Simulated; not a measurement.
A free-standing 2H monolayer of PbS₂ was relaxed with 5 functionals in a PAW code, cell and atoms free, the symmetry of the start kept (meshes: PBE 12×12×1, r2SCAN 12×12×1, PBEsol 12×12×1, LDA 12×12×1, HSE06 6×6×1). (Calculated; spin-unpolarised; the phase may be known or hypothetical.)

The LDA result:
```yaml
crystal:
  lattice:
    - [3.66512, 0.00000, 0.00000]
    - [-1.83256, 3.17409, 0.00000]
    - [0.00000, 0.00000, 30.40083]
  atoms:
    - { symbol: Pb, position: [0.33333, 0.66667, 0.29604] }
    - { symbol: S, position: [0.66667, 0.33333, 0.35050] }
    - { symbol: S, position: [0.66667, 0.33333, 0.24159] }
```
The sheet repeats along a and b alone.

The sheet's in-plane cell has a = 3.665 Å, b = 3.665 Å (γ = 120.0°), and its outermost atoms lie 3.31 Å apart along the normal. Pb has 6 S at 2.69 Å; S has 3 Pb at 2.69 Å.

(1) How does the cell change with PBE?

(2) How does the cell change with HSE06?

(3) Held at the r2SCAN cell, what mean stress do LDA and PBE find, and does its sign point to their own minimum?

Results:

(1) a = 3.766 Å; the area differs by +5.6 % from LDA's. Pb has 6 S at 2.75 Å; S has 3 Pb at 2.75 Å.

(2) a = 3.703 Å; the area differs by +2.1 % from LDA's. Around Pb lie 6 S at 2.70 Å; around S lie 3 Pb at 2.70 Å.

(3) Yes. LDA -1.67 N/m, and its relaxed area is -3.3 % from r2SCAN's; PBE +1.07 N/m, and its relaxed area is +2.1 % from r2SCAN's. Compression counts positive, so a positive stress asks for a larger cell.

Timing: 7 timed runs behind this (inputs of 3 atoms) took 5.3 s to 2.1 min of wall time each (median 23 s), on 2 threads of AMD EPYC 7R13 (Zen 3), plus one NVIDIA H100 GPU for 5 of the runs. Among them: LDA single point, 5.3 s on 2 threads; HSE06 relaxation, 2.1 min on one NVIDIA H100 GPU, with 2 threads. This isn't a like-for-like benchmark. The hosts were shared, and the program was a development build.
